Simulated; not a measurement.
A 12-atom cell of TiSn3O8 built on tetragonal HfO2 (no longer in that coordination), 12 atoms and 102 valence electrons in a cell of about 133 Å³, was run 10 times in a PAW code, each time on 1 × NVIDIA H100 80GB HBM3 with 2 threads of AMD EPYC 7R13 Processor (Zen 3), with other jobs on the host. The times are single readings and vary with the host's load.

```tsv
run	k mesh	irreducible k	cutoff (eV)	plane waves	bands	SCF iterations	wall time	peak host memory (GiB)
relaxation, PBE	8×4×6	60	420	2765	63	238	110 s	1.3
relaxation, r2SCAN	8×4×4	45	500	3381	63	68	27 s	1.3
bands, PBE	8×4×6	60	420	2601	58	10	10 s	1.3
single point, r2SCAN	8×4×6	60	500	3381	58	9	7.7 s	1.3
single point, HSE06	4×2×4	18	420	2601	58	24	51 s	2.7
single point, PBE+SOC	8×4×6	60	420	2601	116	12	13 s	1.3
field response, r2SCAN	6×4×4	52	500	3381	63	18	71 s	3.8
relaxation, PBEsol	8×4×4	45	420	2579	63	109	38 s	1.2
Γ phonons, PBEsol	6×4×4	52	420	2579	63	20	84 s	3.4
single point, PBE0	4×2×4	18	420	2601	58	22	74 s	2.7
```

The slowest run (relaxation, PBE) took about 14 times as long as the quickest (single point, r2SCAN).

Only the levels marked +SOC include spin-orbit coupling.
